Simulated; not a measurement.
Charge transition levels of Cu started in the widest void in diamond Si

Supercell of 65 atoms (a = 10.866 Å, b = 10.866 Å, c = 10.866 Å, α = 90.00°, β = 90.00°, γ = 90.00°), the single k point (¼, ¼, ¼) without its symmetry partners, the program with PAW and plane waves, without spin–orbit coupling. Each charge state was relaxed with PBEsol; where several starts ran, each row takes the lowest. The valence top and gap of the host come from its small cell on a dense mesh, with the band extrema sought between the mesh points, lined up by the mean potential. Energies hold the monopole and alignment terms (assumed dielectric constant 11.7) and put the Fermi level at the host's valence top.

PBEsol (host gap 0.46 eV):

```
charge  energy less that of q = +2 (eV)  moment (μB)  nearest atoms to the placed atom or the middle of the vacant sites (Å)
   +2*                            0.000          0.5                                      Si 2.42, Si 2.43, Si 2.43, Si 2.43
    +1                           -0.616  0 (no spin)                                      Si 2.40, Si 2.44, Si 2.44, Si 2.44
     0                           -0.222          1.0                                      Si 2.41, Si 2.41, Si 2.42, Si 2.43
    −1                            0.439          0.0                                      Si 2.41, Si 2.41, Si 2.41, Si 2.44
```

Q: Where do the PBEsol transition levels lie? A level (q/q′) is [E(q′) − E(q)]/(q − q′).

A: Among the charges computed, from the valence top: (+2/+1) at -0.62 eV (with a starred state), below the gap; (+1/0) at 0.39 eV; (0/−1) at 0.66 eV, above the gap.

* the charge sits partly or wholly in a band of the host, so this cell can't place a level with this state, and a match or miss with it says little.

A level within a few tenths of an eV of an edge may be shallow, or near the edge only because that functional's gap is too small. A cell of this size at one k point can't place a shallow carrier.

Each state relaxed from few starts and may have missed a lower structure; the structure can change with the charge, also beyond the atoms listed.

By PBEsol the host's top filled band at this k point lies 0.29 eV below the valence top and its lowest empty band 0.32 eV above the conduction edge. A charge in those bands shifts the levels by as much, and the point-charge term doesn't apply to it.

A level outside the gap means that one of its two charge states isn't stable for a Fermi level in the gap, in this cell.

The energies point to interstitial copper as a donor that is singly positive over most of the gap, in line with its known behaviour in silicon. The reason is the filled 3d shell of Cu⁺. The ion keeps its ten d electrons and gives up its 4s electron, since the host's own bonds are complete and the void offers no dangling bonds to take up or pair with it. Going to +2 would mean opening a d shell that lies well below the valence top, so a hole in the host's valence states is the more likely outcome.

The nearest Si distances hardly change with charge, which suggests that the added electrons enter spread-out states with little Cu–Si bonding character. The neutral state's moment fits one unpaired electron but doesn't show where it resides. With (+1/0) so near the conduction edge, the donor's depth remains open, as does any acceptor action. None of this carries over to substitutional copper, where broken host bonds hybridise with the d shell and can give deep levels.

Wall time of the runs: PBEsol single point (4 runs), 1.5 to 18 s each on 2 to 8 threads, plus one NVIDIA GB300 GPU for one of the runs; PBEsol relaxation (4 runs, 65 atoms), 3.3 to 88 s each on 7 to 8 threads, plus one NVIDIA GB200 GPU for 2 of the runs. They ran on 2 to 8 threads of Arm Neoverse V2 (where recorded), plus one NVIDIA GB200 or GB300 GPU for 3 of the runs. Launch command of the longest: `dft run in.yaml --threads 7 --pin off --max-ram 26600MiB --runs-dir r --events-out ev --progress --plain`. This isn't a like-for-like benchmark. Some machines were shared, so the times are rough. The program was a development build.
